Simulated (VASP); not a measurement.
**From an unnamed-code input to VASP: Mg2Sn (strained antifluorite)**

Unnamed-code input

```yaml
crystal:
  lattice:
    - [0.0874276593, 3.4673629418, 3.4673629418]
    - [3.4673629418, 0.0874276593, 3.4673629418]
    - [3.4673629418, 3.4673629418, 0.0874276593]
  atoms:
    - { symbol: Sn, position: [0.0, 0.0, 0.0] }
    - { symbol: Mg, position: [0.248933905, 0.248933905, 0.248933905] }
    - { symbol: Mg, position: [0.751066095, 0.751066095, 0.751066095] }
kpoints:
  mp_grid: { grid: [6, 6, 6] }
  band_path:
    path:
      - [0.0, 0.0, 0.0]
      - [0.5, 0.0, 0.5]
      - [0.625, 0.25, 0.625]
      - [0.375, 0.375, 0.75]
      - [0.5, 0.5, 0.5]
      - [0.5, 0.25, 0.75]
    npoints: 1
hamiltonian:
  xc: r2scan
scf:
  occupations: { method: fermi_dirac, width: 0.02 }
  n_extra_bands: 4
output:
  forces: true
  stress: true
  eigenvalues: true
```

Write VASP inputs for this cell and level of theory.



INCAR

```
ISIF = 2
METAGGA = R2SCAN
NSW = 0
LASPH = .TRUE.
ENCUT = 520
ISMEAR = -1
EDIFF = 1E-7
LWAVE = .FALSE.
LCHARG = .FALSE.
IBRION = -1
NBANDS = 16
NELM = 120
LREAL = .FALSE.
SIGMA = 0.02
ALGO = Normal
PREC = Accurate
```

KPOINTS

```
KPOINTS created by Atomic Simulation Environment
0
Gamma
6 6 6
0 0 0
```

KPOINTS_OPT

```
special points
6
Reciprocal
0.0000000000 0.0000000000 0.0000000000 1
0.5000000000 0.0000000000 0.5000000000 1
0.6250000000 0.2500000000 0.6250000000 1
0.3750000000 0.3750000000 0.7500000000 1
0.5000000000 0.5000000000 0.5000000000 1
0.5000000000 0.2500000000 0.7500000000 1
```

POSCAR

```
Sn Mg
 1.0000000000000000
     0.0874276593000000    3.4673629417999998    3.4673629417999998
     3.4673629417999998    0.0874276593000000    3.4673629417999998
     3.4673629417999998    3.4673629417999998    0.0874276593000000
 Sn  Mg
   1   2
Cartesian
 -0.0000000000000000  0.0000000000000000  0.0000000000000000
  1.7480521032889351  1.7480521032889351  1.7480521032889353
  5.2741014396110648  5.2741014396110648  5.2741014396110657
```

VASP ran with the recommended PBE PAW datasets (18 valence electrons in the cell). Other inputs would serve too.

|  | unnamed code | VASP |
| --- | --- | --- |
| gap between bands v and c | -0.01 eV (bands overlap: a metal) | -0.03 eV (bands overlap: a metal) |
| least direct gap | 1.50 eV | 1.49 eV |
| pressure | -1.5 GPa | -1.8 GPa |

The two codes use different PAW datasets and cutoffs. VASP's cell holds 18 valence electrons and the unnamed code's 34. The unnamed code's stress includes a Pulay correction; VASP's doesn't.

The r2SCAN single point behind this (3 atoms in its input) needed 3.7 min on one MPI rank of Intel Xeon Platinum 8488C. The command was `mpirun -np 1 vasp_std`. The host was shared, so the time is rough.
